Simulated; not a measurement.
An input:

```yaml
crystal:
  lattice:
    - [3.9612026174, 0.0, 0.0]
    - [-1.9806013087, 3.4305020962, 0.0]
    - [0.0, 0.0, 6.5044661013]
  atoms:
    - { symbol: Ca, position: [0.3333333333, 0.6666666667, 0.25] }
    - { symbol: Ca, position: [0.6666666667, 0.3333333333, 0.75] }
hamiltonian:
  xc: revpbe
  pseudopotentials:
    kind: paw
    paw:
      Ca: "pseudopotentials/Ca.paw"
basis:
  ecutwfc: 420
  fft_grid_basis: typed
kpoints:
  mp_grid: { grid: [15, 15, 8], shift: [0, 0, 0] }
magnetization:
  spin_polarized: false
scf:
  occupations: { method: fermi_dirac, width: 0.1 }
```

and its output:

```
Engine: dft, aarch64-unknown-linux-gnu
Pseudopotentials: kind: paw
Pseudopotential: Ca, paw, valence charge 10, recommended cutoff 420 eV (normal) 
Functional definition: revPBE
  parameter kappa = 1.245
  parameter beta = 0.06672455060314922
  exchange = pbe_x(kappa = kappa, mu = beta*pi^2/3)
  correlation = pbe_c(beta = beta)
Crystal: 2 atoms, lattice volume = 88.389 Å³
Basis set: ecut = 420 eV, 1761 PW (Γ)
Bands: 14, of which v1, the nominal top of the filled ones, is band 10 counted from 1 (9 counted from 0)
Symmetry: 24 space group operations
Space group: P63/mmc (ITA 194), of the structure as read, at distance tolerance 4.5e-5 Å
k-points: 135 of 1800
Non-local potential: Ca, projectors of the file, l = 0: 3, l = 1: 2, l = 2: 2
PAW form: soft (Blöchl's): semilocal exchange-correlation on the pseudo side does not see the compensation charge
PAW frozen core: Ca, regenerated for the run's functional, and the local potential with it (the file was generated under x = pbe(κ = 0.804, μ = 0.2195149727645171), c = pbe(β = 0.06672455060314922))
PAW one-centre angular grid: Ca, 110 points (default); XC on 64 Gauss nodes
Initial density: superposition of atomic densities (neutral atoms: chi_scale 0, normalization atom), corrected by the library's trained network
Initial wavefunctions: pseudopotential atomic-orbital guess
Functional: x = revpbe(κ = 1.245, μ = 0.2195149727645171), c = pbe(β = 0.06672455060314922)
SCF iter   1: F=—  HF=-3639.993917 eV  |F-HF|=—  |Δ(HF+E_count)|=         —  Δρ=1.57e-3  dr2=3.36e-3  ethr=1.77e-3  ⟨swp⟩=7.4  Hψ=27960  notcnv=0
automatic band count: the SCF goes on with 18 bands, as 14 were too few: the levels above may hold too much charge
SCF iter   2: F=—  HF=-3639.995007 eV  |F-HF|=—  |Δ(HF+E_count)|=   1.09e-3  Δρ=1.03e-3  dr2=1.61e-3  ethr=1.68e-5  ⟨swp⟩=1.2  Hψ=3549  notcnv=0
SCF iter   3: F=—  HF=-3639.995219 eV  |F-HF|=—  |Δ(HF+E_count)|=   2.12e-4  Δρ=2.15e-4  dr2=9.01e-5  ethr=8.04e-6  ⟨swp⟩=1.4  Hψ=2529  notcnv=0
SCF iter   4: F=—  HF=-3639.995201 eV  |F-HF|=—  |Δ(HF+E_count)|=   1.72e-5  Δρ=7.08e-5  dr2=3.07e-6  ethr=4.51e-7  ⟨swp⟩=2.1  Hψ=2942  notcnv=0
iter 5 did not close the SCF: its close was put off for the readings that it lacked (scf_convergence_deferred on its scf_iter line)
SCF iter   5: F=-3639.995204 eV  HF=-3639.995204 eV  |F-HF|=2.81e-9  |Δ(HF+E_count)|=   2.18e-6  Δρ=7.93e-6  dr2=6.95e-8  ethr=1.54e-8  ⟨swp⟩=2.4  Hψ=3246  notcnv=0
SCF iter   6: F=-3639.995204 eV  HF=-3639.995204 eV  |F-HF|=4.20e-9  |Δ(HF+E_count)|=   1.86e-8  Δρ=3.09e-6  dr2=1.78e-8  ethr=3.48e-10  ⟨swp⟩=1.0  Hψ=7040  notcnv=0
SCF 1 converged in 6 iterations: F = -3639.995204 eV  dr2 = 1.78e-8
SCF converged after 6 iterations
Free energy (F): -3639.995204 eV
Harris-Foulkes:  -3639.995204 eV  (|F-HF|=4.20e-9)
Internal energy: -3639.908536 eV  (E = F + TS)
E sigma→0 (E₀):  -3639.951870 eV
Entropy (-TS):   -0.086668 eV (-43.334 meV/atom)
Fermi energy:    4.745885 eV
--- Per-component energies (eV) ---
  E_band       = -357.407958
  E_kinetic    = 550.656004
  E_local      = -1724.236511  (includes V_loc(G=0)·N_el)
  E_nonlocal   = 125.576866
  E_hartree    = 578.617305
  E_xc         = -272.432431
  E_vxc        = -338.622641  (∫ρ·V_xc dr)
  E_paw        = -1721.715322  (= ΣΔE_a)
  E_vpaw       = -128.019617  (= ΣTr[D̂ρ^β])
  E_aug_tail   = -0.000013  (compensation charges beyond the density's cutoff)
  E_ewald      = -1176.299618
  E_core_change = -0.074816  (= ΣΔE_core)
  E_smearing   = -0.086668  (= −TS)
  E_closure    = -0.000000  (closes the sum)
  Σ components = -3639.995204   (vs F -3639.995204, Δ=0.00e0)
```

The run behind this (2 atoms in its input) took 3.6 s on 2 threads (processor not recorded). The program was a development build.
